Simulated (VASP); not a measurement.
# BeTe: NMR shieldings and orbital susceptibility, by potentials

BeTe, F-43m (no. 216), 2 atoms in the cell.

| Potentials | Shielding of Be (ppm) | Shielding of Te (ppm) | Orbital susceptibility (1e-6 cm³ per mole of cells) | Time (s) |
|---|---|---|---|---|
| Te, Be | 112.2 | 3699.3 | -78.8 | 88 |
| Te_GW, Be_GW | 111.9 | 3709.8 | -77.7 | 97 |
| Te_GW, Be_sv_GW | 111.2 | 3702.6 | -74.7 | 113 |
| Te, Be_sv | 111.6 | 3698.6 | -77.5 | 100 |

Limits: The response is non-relativistic, which costs accuracy next to heavy atoms; row 2: the pGv and vGv forms of the susceptibility differ by more than 5 %, and the shieldings take over part of that uncertainty through the G = 0 term.

## Input of the first row

INCAR:
```
  ALGO = Normal
  EDIFF = 1E-8
  ENCUT = 800
  GGA = PE
  ISMEAR = 0
  KPAR = 2
  LASPH = True
  LCHARG = False
  LCHIMAG = True
  LNMR_SYM_RED = True
  LREAL = False
  LWAVE = False
  NELM = 120
  NLSPLINE = True
  PREC = Accurate
  SIGMA = 0.01
```

KPOINTS:
```
k-points
0
Gamma
  7 7 7
```

POSCAR:
```
BeTe
1.0
    0.0000000000      2.7700000000      2.7700000000
    2.7700000000      0.0000000000      2.7700000000
    2.7700000000      2.7700000000      0.0000000000
Te Be
1 1
Direct
    0.7500000000      0.7500000000      0.7500000000
    0.0000000000      0.0000000000      0.0000000000
```

Commands:
```
cat potpaw_PBE.64/Te/POTCAR potpaw_PBE.64/Be/POTCAR > POTCAR
mpirun -np 2 vasp_std > vasp.out
```

Changes of the last row against the first:
```
- cat potpaw_PBE.64/Te/POTCAR potpaw_PBE.64/Be/POTCAR > POTCAR
+ cat potpaw_PBE.64/Te/POTCAR potpaw_PBE.64/Be_sv/POTCAR > POTCAR
```

VASP 6.6.1 took 88 s on 2 cores (Intel Xeon Platinum 8488C (Sapphire Rapids)), a shared host.
